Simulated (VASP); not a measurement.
Runs of VASP 6.6.1 on ZrO. Symmetry: Cmmm, No. 65, orthorhombic system. The conventional cell has a = 3.653 Å, b = 5.838 Å, c = 2.620 Å, α = 90.00°, β = 90.00°, γ = 90.00°. Zr (site symmetry mmm) is surrounded by 2 O at 1.83 Å. O (site symmetry mmm) is surrounded by 2 Zr at 1.83 Å. The cell was built by a generator and needn't be a form met in nature.

| task | level | potentials or basis | cell | cutoff (eV) | smearing | gap on the mesh (eV) | pressure (GPa) | relaxed volume (Å³/atom) |
| --- | --- | --- | --- | --- | --- | --- | --- | --- |
| relaxation of the atoms | LDA | VASP PAW LDA potentials, release 64 (Zr_sv, O) | atoms relaxed | 520 | gaussian 0.05 eV | none | 52.5 | - |
| relaxation of cell and atoms | PBE | VASP PAW PBE potentials, release 64 (Zr_sv, O) | relaxed | 600 | gaussian 0.05 eV | none | 0.0 | (a) |
| single point | PBE | VASP PAW PBE potentials, release 64 (Zr_sv, O) | as given | 520 | fermi-dirac 0.05 eV | none | 62.8 | - |
| relaxation of cell and atoms | revPBE+dDsC | VASP PAW PBE potentials, release 64 (Zr_sv, O) | relaxed | 580 | gaussian 0.05 eV | none | 0.0 | 14.73 |

Alike in all rows: no spin polarisation; k mesh 9 × 9 × 10.

Problem. Estimate the missing entries.

Solution. (a) 15.11.

Caveats: the pressure on the cell as given is tens of GPa (some runs); the relaxation stopped at its first step, so nothing moved (some runs); the PAW data sets were made with another functional, which shifts forces and pressure a little (some runs); pairwise dispersion overbinds metals, which lowers pressure and volume (some runs).

A k mesh can miss the band edges, and the runs leave out spin-orbit coupling on Zr.

A gap of «none» marks a metal or a gap under the smearing width.

Run times: 4 timed runs behind this (inputs of 2 atoms) took 40 s to 14 min of wall time each, on one MPI rank of Intel Xeon Platinum 8375C (Ice Lake). Of these: LDA relaxation, 40 s; PBE single point, 53 s; PBE cell relaxation, 12 min. Launch command: `mpirun -np 1 vasp_std > vasp.out`. This isn't a like-for-like benchmark. The hosts were shared with other jobs, which can slow a run.
